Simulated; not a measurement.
Na, simple cubic: geometry optimisation

Method: DFT, PBEsol, plane waves (420 eV) with PAW, scalar-relativistic. The PAW files were generated under PBE, with cores re-solved for the functional.

k-point mesh 9×9×9, Fermi-Dirac smearing 0.1 eV, no spin polarisation. Cell and atoms relax.

Starting structure:

```yaml
crystal:
  lattice:
    - [3.440524329, 0.0, 0.0]
    - [0.0, 3.440524329, 0.0]
    - [0.0, 0.0, 3.440524329]
  atoms:
    - { symbol: Na, position: [0.0, 0.0, 0.0] }
hamiltonian:
  xc: pbesol
  pseudopotentials:
    kind: paw
    paw:
      Na: "pseudopotentials/Na.paw"
basis:
  ecutwfc: 420
  fft_grid_basis: typed
kpoints:
  mp_grid: { grid: [9, 9, 9], shift: [0, 0, 0] }
magnetization:
  spin_polarized: false
scf:
  occupations: { method: fermi_dirac, width: 0.1 }
relax:
  max_steps: 60
  f_tol: 0.01
  cell: {}
```

**Question.** The pressure at the start is -0.3 GPa. By how much does the volume change?

**Answer.** From 40.73 to 38.90 Å³ per atom, -4.5 %. The final cell has a = 3.388 Å.

**Question.** How much energy does the relaxation gain?

**Answer.** 1.4 meV per atom.

Path of the relaxation (the plane waves are chosen anew near the end, which can shift the energy a little):

| step | E − E(final) (meV/atom) | V (Å³/atom) | P (GPa) | max force (eV/Å) |
| --- | --- | --- | --- | --- |
| 0 | 1.40 | 40.726 | -0.25 | 0.000 |
| 1 | 0.97 | 40.431 | -0.21 | 0.000 |
| 2 | -0.02 | 38.901 | 0.01 | 0.000 |
| 3 | 0.00 | 38.901 | 0.02 | 0.000 |

Run time: the PBEsol relaxation behind this took 1.9 s of wall time on 2 threads of Arm Neoverse V1. The host was shared with other jobs. The program was a development build.
